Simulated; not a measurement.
**Two states of NbCrF6**

```
Nb Cr F
1.0
    -0.00830    5.57818    0.00178
     5.61415   -0.00830   -0.01385
     2.81349    2.78358   -4.27128
Nb Cr F
1 1 6
Direct
  0.04700 0.01731 0.96012
  0.53304 0.53900 0.93556
  0.26556 0.28455 0.95436
  0.28301 0.75148 0.99633
  0.72968 0.75048 0.02352
  0.76979 0.24022 0.02167
  0.24774 0.18849 0.55858
  0.78273 0.73955 0.48277
```

Single point with r2SCAN, with U_eff = 3.81 eV on Cr d (all-electron-ortho-atomic projectors). Cutoff 500 eV, PAW datasets, 4×4×4 (shifted by 0, 0.5, 0.5 steps) k mesh, fermi-dirac filling (width 0.1 eV).

State A: Nb1 up, Cr2 up (collinear spin). State B: Nb1 down, Cr2 up (collinear spin).

Question: Compare the two self-consistent states.

Answer: State B is lower by 2.7 meV an atom at zero smearing.

```tsv
state	free energy (meV/atom)	largest moment in a small sphere (μB)	net moment (μB/cell)	gap on mesh (eV)	pressure (GPa)	largest force (eV/Å)
A	2.5	2.97	5.00	0.90	7.3	7.28
B	0.0	2.96	3.00	0.95	7.1	7.24
```

Origin: a strained cell with displaced atoms, so it need not be a known compound. Caveats: an odd or shifted mesh can miss the band edges, so this level's true gap may be smaller; atoms or cell far from equilibrium.

Time and hardware: of two timed runs behind this (inputs of 8 atoms), the shorter took 4.6 min of wall time and the longer 7.1 min, on one thread (processor not recorded). The program was a development build.
